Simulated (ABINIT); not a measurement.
# HfGe: single point with PBE

HfGe:

```
Hf Ge
1.0
     3.59577    0.00000    0.00000
     0.00000    3.59577    0.00000
     0.00000    0.00000    3.59577
Hf Ge
1 1
Cartesian
  -0.0120 0.0127 0.0512
  1.7816 1.8132 1.7867
```

The cell was built by a generator and needn't be a form met in nature.

The cell isn't the ideal one: atoms moved at random, drawn with an rms of 0.05 Å.

```yaml
Program: ABINIT 10.8.3 (patched build)
Task: single point
Functional: PBE
Potentials_or_basis: JTH PAW PBE v2.0
Cutoff: 599 eV
k_mesh: 7 × 7 × 7
Occupations: fermi-dirac, width 0.05 eV
Spin: no spin polarisation
```

The pressure is -16.3 GPa. The largest force is 0.042 eV/Å, the band gap on the k mesh is none (metal or under the smearing width) and the valence electrons inside the program's atomic spheres are Hf 9.27; Ge 12.20.

Forces on the atoms (eV/Å):
```
Hf  -0.001  0.000 -0.042
Ge   0.001  0.000  0.042
```

Stress tensor (GPa, compression positive):
```
-16.22   0.00   0.00
  0.00 -16.22   0.00
  0.00   0.00 -16.37
```

Levels at points of the mesh, in eV from the Fermi level:
| k point | band 9 | band 10 | band 11 | band 12 | band 13 | band 14 | band 15 | band 16 | band 17 |
| --- | --- | --- | --- | --- | --- | --- | --- | --- | --- |
| (0.00, 0.00, 0.00) | -24.13 | -10.30 | -1.06 | -1.04 | 1.43 | 1.43 | 1.47 | 2.76 | 2.78 |

Wall time 2.2 min on 1 thread of Arm Neoverse V1 (shared host), peak memory 0.25 GiB.

Spin-orbit coupling is left out, which matters for the levels of Hf.
